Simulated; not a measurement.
Two free-standing sheets computed with a plane-wave code: CdS (honeycomb monolayer, relaxed with r2SCAN, a = 4.223 Å); HgI2 (2H monolayer, relaxed with r2SCAN, a = 4.197 Å). These are one-electron levels of isolated sheets against the vacuum level; interface dipoles and quasiparticle corrections are left out. The cells were built from prototypes, so some may not be known phases; no magnetic order is allowed.

| level | CdS valence top (eV) | CdS conduction bottom (eV) | HgI2 valence top (eV) | HgI2 conduction bottom (eV) |
| --- | --- | --- | --- | --- |
| PBE | -5.73 | -4.06 | -6.09 | -5.08 |
| r2SCAN | -5.91 | -3.76 | -6.40 | -5.16 |
| HSE06 | -6.26 | -3.53 | -6.70 | -4.94 |
| HSE06+SOC | -6.25 | -3.53 | -6.24 | -4.86 |
| PBE0 | -6.62 | -3.21 | -7.06 | -4.61 |

Problem. Work out the band offsets of the pair with HSE06+SOC.

Solution. Valence offset: -6.24 − (-6.25) = 0.01 eV, with HgI2 on top. Conduction offset: |-3.53 − (-4.86)| = 1.33 eV, with HgI2 lower.

Problem. Which type of alignment is that, and where do carriers collect?

Solution. Type I: both edges of HgI2 lie inside the gap of CdS, so electrons and holes collect in HgI2. One offset is under 0.1 eV, so the type isn't safe. The levels disagree: PBE type II, r2SCAN type II, HSE06 type II, HSE06+SOC type I, PBE0 type II.

Problem. What is the lattice mismatch?

Solution. (4.197 − 4.223)/4.223 = -0.6 %, small enough for a commensurate stack with little strain.

Problem. Do the edges of CdS straddle the water redox levels at pH 0, −4.44 and −5.67 eV?

Solution. The conduction bottom, -3.53 eV, lies 0.91 eV above H⁺/H₂, and the valence top, -6.25 eV, 0.58 eV below O₂/H₂O: yes, before overpotentials and solvation.

Only the levels marked +SOC include spin-orbit coupling.

The meshes of the hybrids are coarse, so their gaps aren't converged to the digits shown.

Cost: 14 timed runs behind this (inputs of 2 to 3 atoms) took 7.5 to 98 s of wall time each (median 44 s), on 2 threads of AMD EPYC 7R13 (Zen 3), plus one NVIDIA H100 GPU for 10 of the runs. Of these: PBE band structure (2 runs), 7.5 to 18 s each on 2 threads; PBE0 single point (2 runs), 50 to 58 s each on one NVIDIA H100 GPU, with 2 threads. The times give a sense of scale, and aren't a controlled comparison. The hosts were shared, so the times are rough. The program was a development build.
